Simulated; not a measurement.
Cu Kα1 powder pattern (kinematic, no thermal factors).
| 2θ (°) | relative intensity |
| --- | --- |
| 11.87 | 1 |
| 18.06 | 100 |
| 21.18 | 52 |
| 22.13 | 62 |
| 23.86 | 18 |
| 28.16 | 15 |
| 29.38 | 59 |
| 30.78 | 35 |
| 32.98 | 73 |
| 33.50 | 36 |
| 33.82 | 30 |
| 36.13 | 17 |
| 36.59 | 19 |
| 37.42 | 5 |
| 38.28 | 73 |
| 39.86 | 18 |
| 41.11 | 1 |
| 41.47 | 2 |
| 43.13 | 11 |
| 44.62 | 5 |
| 45.85 | 3 |
| 46.56 | 4 |
| 47.04 | 6 |
| 49.38 | 35 |
| 50.76 | 41 |
| 51.02 | 20 |
| 51.30 | 13 |
| 53.68 | 17 |
| 54.08 | 27 |
| 55.13 | 2 |
| 55.58 | 24 |
| 56.18 | 3 |
| 56.78 | 18 |
| 58.23 | 1 |
| 58.26 | 2 |
| 60.09 | 12 |
| 60.69 | 7 |
| 60.95 | 1 |
| 61.30 | 3 |
| 61.70 | 4 |
| 62.23 | 3 |
| 62.46 | 5 |
| 62.98 | 19 |
| 63.08 | 5 |
| 63.28 | 4 |
| 63.72 | 12 |
| 64.30 | 8 |
| 64.41 | 5 |
| 65.21 | 9 |
| 65.24 | 5 |
| 65.84 | 9 |
| 65.98 | 6 |
| 66.00 | 4 |
| 66.34 | 7 |
| 66.92 | 1 |
| 66.97 | 2 |
| 67.56 | 4 |
| 69.17 | 5 |
| 69.47 | 5 |
| 70.32 | 3 |
| 70.39 | 1 |
| 71.61 | 8 |
| 72.57 | 1 |
| 72.72 | 3 |
| 73.32 | 2 |
| 73.45 | 3 |
| 73.88 | 6 |
| 75.34 | 1 |
| 76.07 | 2 |
| 76.22 | 3 |
| 76.65 | 2 |
| 76.72 | 4 |
| 77.64 | 5 |
| 77.77 | 5 |
| 79.81 | 8 |
| 80.60 | 1 |
| 81.39 | 3 |
| 81.94 | 8 |
| 84.00 | 4 |
| 84.16 | 1 |
| 84.29 | 2 |
| 85.56 | 1 |
| 85.76 | 1 |
| 85.95 | 1 |
| 86.04 | 7 |
| 86.07 | 5 |
| 86.77 | 2 |
| 87.86 | 4 |
| 88.15 | 5 |
| 89.21 | 3 |
| 89.96 | 3 |

The pattern is computed from a structure relaxed with DFT PBE, scalar-relativistic, plane waves, PAW. No spin polarisation. Its elements are O, Ti, Zr.

**Question.** Give the structure.

**Answer.** Zr₂TiO₆.
Space group C2 (No. 5). a = 14.923 Å, b = 3.240 Å, c = 4.914 Å, α = 90.00°, β = 92.71°, γ = 90.00°
```
atom  site  symmetry       x       y       z
  Zr    4c         1  0.3460  0.0070  0.4932
  Ti    2a         2  0.0000  0.9122  0.0000
   O    4c         1  0.4398  0.0179  0.1869
   O    4c         1  0.2783  0.5095  0.3103
   O    4c         1  0.0932  0.0095  0.2855
```

A pattern alone doesn't exclude other cells with like lines; this is the one computed.

The cell was found from a structure generator's guess, not taken from experiment.

Wall time of the runs with 9 atoms in the input, where recorded: PBE cell relaxation, 31 s; PBE single point, 1.8 min. They ran on 4 threads of Arm Neoverse V2. Launch command: `dft run input.yaml --threads 4 --pin off --max-ram 8192MiB --backend cpu --events-out ev --progress --plain --runs-dir out`. The times give a sense of scale, and aren't a controlled comparison. The hosts were shared, and the program was a development build.
